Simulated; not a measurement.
**SiGeHH (chair-type functionalised monolayer) from LDA to hybrids**

All numbers come from a PAW code. The calculation is non-magnetic, and the structure need not be a phase that has been made.

Structure: a free-standing chair-type functionalised monolayer of SiGeHH, at its r2SCAN minimum. The sheet's in-plane cell has a = 3.934 Å, b = 3.934 Å (γ = 120.0°), and its outermost atoms lie 3.75 Å apart along the normal. Si is surrounded by 1 H at 1.49 Å and 3 Ge at 2.38 Å; Ge is surrounded by 1 H at 1.53 Å and 3 Si at 2.38 Å; H is surrounded by 1 Si at 1.49 Å; H is surrounded by 1 Ge at 1.53 Å.

Relaxed lattice by functional, symmetry kept:

| functional | k mesh | a (Å) | thickness (Å) |
| --- | --- | --- | --- |
| PBE | 12×12×1 | 3.974 | 3.77 |
| r2SCAN | 6×6×1 | 3.934 | 3.75 |
| PBEsol | 6×6×1 | 3.932 | 3.77 |
| LDA | 6×6×1 | 3.896 | 3.76 |
| HSE06 | 6×6×1 | 3.944 | 3.75 |

Band edges at fixed r2SCAN geometry:

| level | k mesh | gap (eV) | kind | edges | least direct gap (eV) | rough cost |
| --- | --- | --- | --- | --- | --- | --- |
| LDA | 12×12×1 | 1.81 | direct | Γ | 1.81 | 17 core-seconds |
| PBE | 12×12×1 | 1.93 | direct | Γ | 1.93 | 25 core-seconds |
| PBE+SOC | 12×12×1 | 1.87 | direct | Γ | 1.87 | 110 core-seconds |
| r2SCAN | 12×12×1 | 2.26 | direct | Γ | 2.26 | 50 core-seconds |
| r2SCANh | 6×6×1 | 2.75 | direct | Γ | 2.75 | 6 core-minutes |
| HSE06 | 6×6×1 | 2.70 | direct | Γ | 2.70 | 6 core-minutes |
| HSE06+SOC | 6×6×1 | 2.64 | direct | Γ | 2.64 | 24 core-minutes |
| PBE0 | 6×6×1 | 3.35 | direct | Γ | 3.35 | 6 core-minutes |
| r2SCAN0 | 6×6×1 | 3.51 | direct | Γ | 3.51 | 7 core-minutes |

PBE: smearing of 0.02 eV; the others have fixed occupations.
Wave cutoffs: 420 eV, 500 eV (r2SCAN, r2SCANh, r2SCAN0).
Costs come from shared machines and give only the order; PBE's includes the band path. The runs had 4 threads of Arm Neoverse V1, with other jobs on the host.

With HSE06 the gap is 2.70 eV and direct, at Γ. Spin-orbit coupling changes the PBE gap by -0.056 eV, to 1.87 eV. Spin-orbit coupling changes the HSE06 gap by -0.061 eV, to 2.64 eV.

r2SCAN covers 43 % of the step from PBE to HSE06, while HSE06 needs about 8 times r2SCAN's rough cost (on a coarser mesh). Spin-orbit coupling moves the least or the direct gap by up to 0.06 eV, so it is at the margin where a tenth of an eV counts. Among these functionals the gap stays direct.

Only the levels marked +SOC include spin-orbit coupling.

For some runs the program warns that the potential is rough where the density is thin, which bears on empty states near the vacuum.
